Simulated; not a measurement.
A relaxed cell of Sc2Al3N5 is given with its symmetry left out. The cell was found from a structure generator's guess, not taken from experiment.

The calculation used an electronic-structure code, DFT PBE, scalar-relativistic, plane waves, PAW. Cutoff 420 eV, Γ-centred mesh, Gaussian smearing, no spin polarisation.

```
Sc Al N
1.0
     1.51007    0.87184   12.24717
    -1.51007    0.87184   12.24717
     0.00000   -1.74368   12.24717
Sc Al N
2 3 5
Direct
  0.90076 0.90076 0.90076
  0.09924 0.09924 0.09924
  0.30145 0.30145 0.30145
  0.50000 0.50000 0.50000
  0.69855 0.69855 0.69855
  0.60389 0.60389 0.60389
  0.19771 0.19771 0.19771
  0.80229 0.80229 0.80229
  0.39611 0.39611 0.39611
  0.00000 0.00000 0.00000
```

Energies over the elements count from the elements' standard structures at the same level (N₂ as a molecule), with no fitted energy shifts.

Question: What space group does it have?

Answer: R-3m (No. 166), with Sc and Al ordered on rock salt sites. Conventional cell: a = 3.020 Å, c = 36.742 Å. Sc is surrounded by 6 N at 2.20 Å, 6 Sc at 3.02 Å and 6 Al at 3.03 Å; Al on a site of symmetry 3m has 6 N at 2.08–2.10 Å, 9 Al at 2.92–3.02 Å and 3 Sc at 3.03 Å; Al on a site of symmetry -3m is surrounded by 6 N at 2.08 Å, 6 Al at 3.02 Å and 6 Sc at 3.03 Å; around N on a site of symmetry 3m lie 3 Al at 2.08 Å and 3 Sc at 2.20 Å; 2 more sites not described.

Question: What is its formation energy per atom?

Answer: −1.392 eV/atom. It lies below the elements, which doesn't yet make it stable against other compounds or structures.

Question: Is it a metal?

Answer: No, the gap on the 12×12×12 mesh is 0.93 eV.

The last run used a 12×12×12 mesh for its 10-atom cell and Gaussian smearing of 0.02 eV. Kohn–Sham gaps at this level usually fall short of measured ones. Symmetry constrained the relaxation, so the result can be a saddle point.

Wall time of the runs with 10 atoms in the input, where recorded: PBE single point, 2.6 s; PBE cell relaxation (2 runs), 25 to 43 s each. They ran on 4 threads of Intel Xeon Platinum 8488C (Sapphire Rapids). Launch command: `dft run input.yaml --threads 4 --pin off --max-ram 8192MiB --backend cpu --events-out ev --progress --plain --runs-dir out`. The times give a sense of scale, and aren't a controlled comparison. The hosts were shared, and the program was a development build.
